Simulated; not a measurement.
The elements of this relaxed trial crystal are hidden behind letters.

```
lattice vectors (Å)
   3.0901    0.0000    0.0000
   0.0000    3.0901    0.0000
   0.0000    0.0000    8.6948
fractional positions
X 0.5000 0.5000 0.5000
Z 0.0000 0.0000 0.7429
Z 0.5000 0.5000 0.0000
Z 0.0000 0.0000 0.2571
Q 0.0000 0.0000 0.0000
Q 0.5000 0.5000 0.2525
Q 0.0000 0.0000 0.5000
Q 0.5000 0.5000 0.7475
```

These are results of DFT PBE, scalar-relativistic, plane waves, PAW, not measurements. Settings of the last relaxation (8-atom cell): 420 eV, 12×12×6 k points, Gaussian smearing of 0.10 eV, no spin polarisation.

```
Space group                                : P4/mmm (No. 123)
Conventional cell                          : a = 3.090 Å, c = 8.695 Å
Volume per atom                            : 10.38 Å³
Density                                    : 12.95 g/cm³
Formation energy                           : −0.06 eV/atom
Gap on the 12×12×6 mesh of the 8-atom cell : 0 eV (a metal)
```

Energies are uncorrected and count from the elements' standard states at the same level.

Problem. X is a d-block element of period 4, Z is a d-block element of period 6 and Q is a p-block element of period 2. Which elements are they?

Solution. X = Ti, Z = W, Q = C, so the formula is TiW3C4. Density times volume gives a mean mass of 12.95 × 10.38/1.6605 = 81.0 u per atom, and this set has 80.9 u. Around Ti lie 6 C at 2.15–2.19 Å and 8 W at 3.04 Å; W on a site of symmetry 4mm has 6 C at 2.11–2.24 Å and 4 Ti at 3.04 Å; around C on a site of symmetry 4/mmm lie 6 W at 2.19–2.24 Å; 3 more sites not described. Other sets within the hints have nearly the same mass, so mass alone doesn't settle it; this one was computed.

These runs have no spin–orbit coupling, which can matter for W. Symmetry constrained the relaxation, so the result can be a saddle point. Another cell of TiW3C4 relaxed alike but with spin, in P-6m2, lies 84 meV/atom lower, so this cell isn't the stable form at this level.

Wall times with 8 atoms in the input, where recorded: PBE single point (2 runs), 6.1 to 17 s each; PBE cell relaxation (3 runs), 41 s to 5.7 min each. They ran on one thread of Intel Xeon Platinum 8259CL (Skylake/Cascade Lake). Launch command: `dft run input.yaml --threads 1 --pin off --max-ram 2560MiB --backend cpu --events-out ev --progress --plain --runs-dir out`. The times give a sense of scale, and aren't a controlled comparison. The hosts were shared with other jobs. The program was a development build.
